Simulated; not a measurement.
# MnAl: the cost of one run

Program: an electronic-structure code. Level of theory: DFT PBEsol, scalar-relativistic, plane waves, PAW. These are calculated values, not measurements.

1 further run of the same task is left out (set aside as unsound or not needed).

**1. The structure to begin with**

It takes space group Pm-3m (No. 221, cubic). Conventional cell: a = 2.862 Å, b = 2.862 Å, c = 2.862 Å, α = 90.00°, β = 90.00°, γ = 90.00°. Around Al (site symmetry m-3m) lie 8 Ni at 2.48 Å. Around Ni (site symmetry m-3m) lie 8 Al at 2.48 Å.

Coordinates:

```
CELL_PARAMETERS angstrom
2.86235 0.00000 0.00000
0.00000 2.86235 0.00000
0.00000 0.00000 2.86235
ATOMIC_POSITIONS crystal
Al 0.50000 0.50000 0.50000
Ni 0.00000 0.00000 0.00000
```

It goes back to an entry of the Materials Project, which need not be the stable form.

It is the result of an earlier relaxation at this level (volume 11.73 Å³/atom; gap on the mesh: none (metal)).

**2. Ni → Mn: the starting cell**

MnAl starts from the relaxed positions of AlNi, with all lengths scaled by 1.040, a guess from tabulated radii. Atoms that may carry a moment start with parallel spins.

**3. Quick check of gap, pressure and forces (MnAl)**

The input, input.yaml:

```yaml
crystal:
  lattice:
    - [2.9782054844, 0.0, 0.0]
    - [0.0, 2.9782054844, 0.0]
    - [0.0, 0.0, 2.9782054844]
  atoms:
    - { symbol: Al, position: [0.5, 0.5, 0.5] }
    - { symbol: Mn, position: [0.0, 0.0, 0.0], spin: 4.0 }
basis:
  ecutwfc: 420
kpoints:
  mp_grid: { grid: [6, 6, 6] }
hamiltonian:
  xc: pbesol
scf:
  occupations: { method: gaussian, width: 0.1 }
  lower_state_search: "off"
output:
  forces: true
  stress: true
  eigenvalues: true
  populations: true
magnetization:
  spin_polarized: true
```

Launch:

```bash
$ dft run input.yaml --threads 1 --pin off --max-ram 2560MiB --backend cpu --events-out ev --progress --plain --runs-dir out
```

What time and memory should one allow on 1 thread of Oxide Virtual Turin-like (Zen 5), shared host?

About 1.3 s, with a peak of 0.32 GiB.
